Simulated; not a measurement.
Level of theory: DFT PBE, scalar-relativistic, plane waves, PAW. All cells share a 420 eV cutoff and Γ-centred k meshes spaced about 0.3 Å⁻¹ or finer (0.25 for metals, 2π included). No spin polarisation.

Relaxed structures of Ba2ZnP2, with energies over the first row. Coordination counts P atoms around Ba and Zn (those within 1.25 times the shortest such distance or 1.15 times the sum of covalent radii; a plus sign parts nearer from farther groups; the shortest distance is added where it is long for a bond; a slash parts the counts of unlike sites).

```csv
#,form,sites,V (Å³/atom),coordination,ΔE (meV/atom)
1,I4/mmm,Ba 4e; Zn 2a; P 4e,34.2,"Ba 5, Zn 2",0
2,P4_2/mcm,Ba 4j; Zn 2d; P 4i,29.1,"Ba 6, Zn 4",6
3,P4/mbm,Ba 4h; Zn 2a; P 4g,29.0,"Ba 6, Zn 4 from 3.3 Å",150
```

A further structure, relaxed alike:

```xyz
5
Lattice="4.3732 0.0000 0.0000 -2.1866 3.7873 0.0000 0.0000 0.0000 9.5291" Properties=species:S:1:pos:R:3 pbc="T T T"
Ba    0.0000    0.0000    0.0474
Ba    2.1866    1.2624    5.9968
Zn    0.0000    2.5249    2.7269
P     2.1866    1.2624    2.5792
P     0.0000    2.5249    7.7080
```

Problem. Where does it fall in the ranking, and at what energy?

Solution. It falls between rows 2 and 3, 108 meV/atom above row 1, with space group P3m1 (No. 156) and 31.6 Å³/atom. Counting P atoms around Ba and Zn, this cell has Ba 3+1/3+3, Zn 3 and row 1 has Ba 5, Zn 2. Ba on its first site has 3 P at 3.14 Å, 3 P at 3.58 Å and 3 Zn at 3.68 Å; Ba on its second site has 3 P at 3.05 Å and 1 P at 3.42 Å; around Zn lie 3 P at 2.53 Å and 3 Ba at 3.68 Å; P on its first site is surrounded by 3 Zn at 2.53 Å and 4 Ba at 3.42–3.58 Å; 1 more site not described.

With atoms moved at random, row 1 and row 2 came back. Row 3 and the further cell had no clear such test and can be saddle points. The part of the Crystallography Open Database at hand lists Ba2ZnP2 in space group No. 72, which no cell shown has.

Wall times, where recorded: PBE cell relaxation (4 runs, 5 to 10 atoms), 1.7 to 3.8 min each on one thread; PBE phonon run, 37 min on 3 threads. They ran on Arm Neoverse V2. Launch command of the longest: `dft run input.yaml --threads 3 --pin off --max-ram 7680MiB --backend cpu --events-out ev --progress --plain --runs-dir out`. The times give a sense of scale, and aren't a controlled comparison. The hosts were shared with other jobs. The program was a development build.
